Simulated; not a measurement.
An input:

```yaml
crystal:
  lattice:
    - [2.5138607453, 0.0, 0.0]
    - [0.0, 2.5138607453, 0.0]
    - [0.0, 0.0, 2.5138607453]
  atoms:
    - { symbol: Rh, position: [0.0, 0.0, 0.0] }
hamiltonian:
  xc: r2scan
  pseudopotentials:
    kind: paw
    paw:
      Rh: "pseudopotentials/Rh.paw"
basis:
  ecutwfc: 500
  fft_grid_basis: typed
kpoints:
  mp_grid: { grid: [20, 20, 20], shift: [0, 0, 0] }
magnetization:
  spin_polarized: false
scf:
  occupations: { method: fermi_dirac, width: 0.1 }
```

Output

```
Engine: dft, x86_64-unknown-linux-gnu
Pseudopotentials: kind: paw
Pseudopotential: Rh, paw, valence charge 17, recommended cutoff 500 eV (meta_gga) 
Functional definition: r2SCAN
  parameter k0 = 0.174
  parameter k1 = 0.065
  parameter a1 = 4.9479
  exchange = r2scan_x(k0 = k0, k1 = k1, a1 = a1)
  correlation = r2scan_c
Crystal: 1 atoms, lattice volume = 15.886 Å³
Basis set: ecut = 500 eV, 437 PW (Γ), exchange–correlation on 80×80×80 points (64 copies of the dense FFT grid, shifted against one another)
Bands: 13, of which v1, the nominal top of the filled ones, is band 9 counted from 1 (8 counted from 0)
Symmetry: 48 space group operations
Space group: Pm-3m (ITA 221), of the structure as read, at distance tolerance 2.5e-5 Å
k-points: 286 of 8000
Non-local potential: Rh, projectors of the file, l = 0: 3, l = 1: 2, l = 2: 2, l = 3: 1
PAW form: soft (Blöchl's): semilocal exchange-correlation on the pseudo side does not see the compensation charge
PAW frozen core: Rh, regenerated for the run's functional (the file was generated under x = pbe(κ = 0.804, μ = 0.2195149727645171), c = pbe(β = 0.06672455060314922))
PAW one-centre angular grid: Rh, 590 points (default); XC on 160 Gauss nodes
Initial density: superposition of atomic densities (neutral atoms: chi_scale 0, normalization atom), corrected by the library's trained network
Initial wavefunctions: pseudopotential atomic-orbital guess
Functional: x = r2scan, c = r2scan; τ floored in thin density (d = 2e-4 eV/Å³)
SCF iter   1: F=—  HF=-6414.491119 eV  |F-HF|=—  |Δ(HF+E_count)|=         —  Δρ=1.28e-2  dr2=1.73e-2  dr2_τ=5.27e-3  ethr=1.77e-3  ⟨swp⟩=5.3  Hψ=20680  notcnv=0
SCF iter   2: F=—  HF=-6414.503959 eV  |F-HF|=—  |Δ(HF+E_count)|=   1.28e-2  Δρ=8.34e-3  dr2=8.24e-3  dr2_τ=5.84e-4  ethr=1.02e-4  ⟨swp⟩=2.0  Hψ=6758  notcnv=0
SCF iter   3: F=—  HF=-6414.504023 eV  |F-HF|=—  |Δ(HF+E_count)|=   6.43e-5  Δρ=1.79e-3  dr2=4.78e-4  dr2_τ=6.77e-5  ethr=4.85e-5  ⟨swp⟩=2.0  Hψ=6147  notcnv=0
SCF iter   4: F=—  HF=-6414.503966 eV  |F-HF|=—  |Δ(HF+E_count)|=   5.70e-5  Δρ=6.73e-4  dr2=7.76e-5  dr2_τ=9.61e-6  ethr=2.81e-6  ⟨swp⟩=2.2  Hψ=5260  notcnv=0
SCF iter   5: F=—  HF=-6414.503947 eV  |F-HF|=—  |Δ(HF+E_count)|=   1.89e-5  Δρ=1.42e-4  dr2=3.40e-6  dr2_τ=1.48e-7  ethr=4.56e-7  ⟨swp⟩=2.5  Hψ=4975  notcnv=0
SCF iter   6: F=—  HF=-6414.503948 eV  |F-HF|=—  |Δ(HF+E_count)|=   6.71e-7  Δρ=5.12e-5  dr2=4.88e-7  dr2_τ=8.79e-9  ethr=2.00e-8  ⟨swp⟩=2.6  Hψ=5311  notcnv=0
SCF iter   7: F=-6414.503948 eV  HF=-6414.503948 eV  |F-HF|=4.18e-9  |Δ(HF+E_count)|=   1.93e-8  Δρ=7.85e-6  dr2=1.13e-8  dr2_τ=1.41e-10  ethr=5.88e-10  ⟨swp⟩=2.0  Hψ=7309  notcnv=0
SCF 1 converged in 7 iterations: F = -6414.503948 eV  dr2 = 1.13e-8
SCF converged after 7 iterations
Free energy (F): -6414.503948 eV
Harris-Foulkes:  -6414.503948 eV  (|F-HF|=4.18e-9)
Internal energy: -6414.450878 eV  (E = F + TS)
E sigma→0 (E₀):  -6414.477413 eV
Entropy (-TS):   -0.053070 eV (-53.070 meV/atom)
Fermi energy:    18.541787 eV
--- Per-component energies (eV) ---
  E_band       = -157.862355
  E_kinetic    = 573.876205
  E_local      = -1831.260020  (includes V_loc(G=0)·N_el)
  E_nonlocal   = 358.520619
  E_hartree    = 654.726667
  E_xc         = -215.898076
  E_vxc        = -312.688407  (∫ρ·V_xc dr)
  E_paw        = -3605.586221  (= ΣΔE_a)
  E_vpaw       = -276.924055  (= ΣTr[D̂ρ^β])
  E_aug_tail   = 0.000640  (compensation charges beyond the density's cutoff)
  E_vtau       = 21.164334  (kinetic-family band-sum trace: ∫τ·v_τ [+ j·A + Jᵃ·Aᵃ] dr)
  E_ewald      = -2348.460732
  E_core_change = -0.369959  (= ΣΔE_core)
  E_smearing   = -0.053070  (= −TS)
  E_closure    = 0.000000  (closes the sum)
  Σ components = -6414.503948   (vs F -6414.503948, Δ=0.00e0)
```

Launched by

```sh
dft run input.yaml --threads 1 --pin off --max-ram 3584MiB --backend cpu --events-out ev --progress --plain --runs-dir out
```

On 1 thread of Intel(R) Xeon(R) Platinum 8259CL CPU @ 2.50GHz (Skylake/Cascade Lake) (shared host) this took about 7.3 s of wall time and 7.3 s of CPU time.
